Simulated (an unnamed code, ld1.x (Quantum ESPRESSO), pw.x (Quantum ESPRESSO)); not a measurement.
# Equation-of-state test of one TM potential (Ca (Z = 20))

ld1.x (Quantum ESPRESSO) 7.5 input, shortened:

```
&input
   title='Ca', zed=20., rel=1, dft='PBE', iswitch=3,
   config='[Ar] 3d0 4s1.75 4p0.25'
 /
 &inputp
   pseudotype=2, tm=.true., lloc=1,
   nlcc=.true.
 /
3
4S  1  0   1.75   0.00  3.15  3.15  0.0
3D  3  2   0.00   0.00  2.70  2.70  0.0
4P  2  1   0.25   0.00  3.50  3.50  0.0
 &test
   configts(1)='3d0 4s1.75 4p0.25'
 /
```

Crystal test: bcc Ca in pw.x 7.5, no spin, 11³ k-points, Fermi–Dirac smearing 0.01 Ry, cutoffs 50/200 Ry. The lattice is a test structure that the element need not adopt, and mesh and smearing are coarse.

pw.x input:

```
&control
  calculation='scf', prefix='x', pseudo_dir='./', outdir='./tmp', tstress=.true., disk_io='low'
/
&system
  ibrav=0, nat=1, ntyp=1, ecutwfc=50, ecutrho=200, nbnd=8,
  occupations='smearing', smearing='fd', degauss=0.01
/
&electrons
  conv_thr=1e-09, mixing_beta=0.4, electron_maxstep=70
/
ATOMIC_SPECIES
Ca 1.0 Ca.UPF
CELL_PARAMETERS angstrom
  -2.19291800 2.19291800 2.19291800
  2.19291800 -2.19291800 2.19291800
  2.19291800 2.19291800 -2.19291800
ATOMIC_POSITIONS crystal
Ca 0.0000 0.0000 0.0000
K_POINTS automatic
11 11 11 0 0 0
```

```bash
pw.x < Ca.scf.in > Ca.scf.out
```

Problem. How does the run end?

Solution. It converges; the pressure is 0.25 GPa against 0.00 GPa from all-electron LAPW. The logarithmic derivative shows an extra or strongly shifted pseudo pole above the reference energy (s near 1.05 Ry). The log shows:

```
     scf convergence threshold =      1.0E-09
     Exchange-correlation= PBE
     number of k points=    56  Fermi-Dirac smearing, width (Ry)=  0.0100
     iteration #  1     ecut=    50.00 Ry     beta= 0.40
     total energy              =      -2.41866828 Ry
     estimated scf accuracy    <       0.00123462 Ry
     iteration #  2     ecut=    50.00 Ry     beta= 0.40
     total energy              =      -2.41899173 Ry
     estimated scf accuracy    <       0.00044559 Ry
     iteration #  3     ecut=    50.00 Ry     beta= 0.40
     total energy              =      -2.41901972 Ry
     estimated scf accuracy    <       0.00000667 Ry
     iteration #  4     ecut=    50.00 Ry     beta= 0.40
     total energy              =      -2.41902105 Ry
     estimated scf accuracy    <       0.00000007 Ry
     iteration #  5     ecut=    50.00 Ry     beta= 0.40
     total energy              =      -2.41902108 Ry
     estimated scf accuracy    <       0.00000006 Ry
     iteration #  6     ecut=    50.00 Ry     beta= 0.40
     total energy              =      -2.41902109 Ry
     estimated scf accuracy    <       0.00000004 Ry
     iteration #  7     ecut=    50.00 Ry     beta= 0.40
     total energy              =      -2.41902109 Ry
     estimated scf accuracy    <       0.00000001 Ry
     iteration #  8     ecut=    50.00 Ry     beta= 0.40
     total energy              =      -2.41902109 Ry
     estimated scf accuracy    <          3.4E-09 Ry
     iteration #  9     ecut=    50.00 Ry     beta= 0.40
     the Fermi energy is     2.1567 ev
!    total energy              =      -2.41902109 Ry
     estimated scf accuracy    <          2.1E-11 Ry
     smearing contrib. (-TS)   =      -0.00616805 Ry
     The total energy is F=E-TS. E is the sum of the following terms:
     one-electron contribution =       1.14396089 Ry
     hartree contribution      =       0.00184699 Ry
     xc contribution           =      -1.80228023 Ry
     ewald contribution        =      -1.75638070 Ry
     convergence has been achieved in   9 iterations
          total   stress  (Ry/bohr**3)                   (kbar)     P=        2.49
```

One of the runs behind this needed 1.2 s of wall time on one thread of Arm Neoverse V1. The host was shared with other jobs.
